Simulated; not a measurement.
This MoW7 structure is the end of a relaxation. The cell was found from a proposed guess, not taken from experiment.

All numbers below come from DFT PBE, scalar-relativistic, plane waves, PAW. Cutoff 420 eV, Γ-centred mesh, Gaussian smearing, no spin polarisation.

```
Mo W
1.0
     5.07534    0.00000    0.00000
     0.00000    5.07534    0.00000
     0.00000    0.00000    5.07534
Mo W
1 7
Direct
  0.00000 0.00000 0.00000
  0.50000 0.25001 0.00000
  0.50000 0.74999 0.00000
  0.00000 0.50000 0.74999
  0.00000 0.50000 0.25001
  0.74999 0.00000 0.50000
  0.25001 0.00000 0.50000
  0.50000 0.50000 0.50000
```

The zero of energy is the elements' standard structures at the same level; no fitted shifts are applied.

Q: Find its symmetry and describe it.

A: Pm-3 (No. 200). Conventional cell: a = 5.075 Å. Around Mo lie 12 W at 2.84 Å; W on a site of symmetry mm2 is surrounded by 2 W at 2.54 Å, 2 W at 2.84 Å, 2 Mo at 2.84 Å and 8 W at 3.11 Å; around W on a site of symmetry m-3 lie 12 W at 2.84 Å.

Q: What is its formation energy per atom?

A: +0.10 eV/atom. The separate elements lie lower, so it is unstable against them.

Q: Is it a metal?

A: Yes, bands cross the Fermi level on the 6×6×6 mesh.

The last run used a 6×6×6 mesh for its 8-atom cell and Gaussian smearing of 0.10 eV. These runs have no spin–orbit coupling, which can matter for W. Symmetry constrained the relaxation, so the result can be a saddle point. Another cell of the same search, in Im-3m, lies 103 meV/atom lower, so this cell isn't the stable form at this level.

Wall times with 8 atoms in the input, where recorded: PBE single point, 40 s; PBE cell relaxation (3 runs), 33 s to 2.1 min each. They ran on one thread of AMD EPYC 7R43 (Zen 3). Launch command: `dft run input.yaml --threads 1 --pin off --max-ram 2560MiB --backend cpu --events-out ev --progress --plain --runs-dir out`. The times give a sense of scale, and aren't a controlled comparison. The hosts were shared with other jobs. The program was a development build.
